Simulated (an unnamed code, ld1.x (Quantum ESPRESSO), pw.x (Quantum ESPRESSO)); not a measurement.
## magnesium (Mg): does the PAW potential hold in the solid?

```json
{
 "Element": "magnesium",
 "Generator": "ld1.x (Quantum ESPRESSO) 7.5",
 "Type": "PAW",
 "Functional": "PBE",
 "Relativity": "scalar-relativistic",
 "Frozen core": "[Ne]",
 "Valence charge": "2",
 "Reference configuration": "3s2 3p0",
 "Partial waves": "3s (bound): rcut 2.00, rcutus 2.70 bohr; 3s channel at 0.8 Ry: rcut 2.00, rcutus 2.70 bohr; 3p (bound, empty): rcut 3.25, rcutus 3.90 bohr; 3p channel at 3.25 Ry: rcut 3.25, rcutus 3.90 bohr; 3d channel at 0.15 Ry: rcut 2.95, rcutus 4.10 bohr",
 "Local potential": "all-electron potential smoothed inside 2.10 bohr (lloc = -1)",
 "Core correction": "Bessel-smoothed model core, default radius (core density twice the valence density)",
 "Augmentation charge": "PSQ, inside the norm-conserving radii"
}
```

Crystal test: sc Mg in pw.x 7.5, no spin, 11³ k-points, Fermi–Dirac smearing 0.01 Ry, cutoffs 40/320 Ry. The reference is all-electron LAPW (unnamed code) with the same functional, mesh and smearing; V0 and B0 come from Birch–Murnaghan fits to the pressures at five volumes. Errors are pseudo minus all-electron; Δ is the rms difference of the E(V) curves that follow from these fits, minima aligned, over ±6 % about the mean V0. Mesh and smearing are coarse, so the numbers serve the comparison and aren't converged zero-temperature values; the lattice is a test structure that the element need not adopt.

All-electron: a0 = 3.021 Å (V0 = 27.58 Å³/atom), B0 = 22.7 GPa.

Q: How far does the potential miss the all-electron equation of state?

A: mean pressure error (GPa): -0.26; a0 (Å): 3.010; a0 error (%): -0.37; B0 error (%): +6.7; Δ (meV/atom): 1.5. The largest radius (4.10 bohr) exceeds half the bond length (2.86 bohr), so the spheres overlap, which is one possible source of error among others.

| V (Å³/atom) | P all-electron (GPa) | P pseudo (GPa) |
| --- | --- | --- |
| 26.402 | 1.08 | 0.84 |
| 27.097 | 0.42 | 0.16 |
| 27.792 | -0.17 | -0.43 |
| 28.487 | -0.69 | -0.96 |
| 29.182 | -1.14 | -1.42 |

Q: At the middle volume, how do free energy and pressure move when the wave cutoff is lowered (ecutrho held at 320 Ry)?

A:

| cutoff (Ry) | shift of F (meV/atom) | shift of P (GPa) |
| --- | --- | --- |
| 18 | +0.1 | -0.00 |
| 24 | +0.0 | -0.00 |
| 32 | +0.0 | +0.00 |

The run at the middle volume (56 k-points, 7 iterations) took about 5.7 s on one core of a shared host (Intel(R) Xeon(R) 6975P-C, 192 threads, 1512 GiB, load 60).
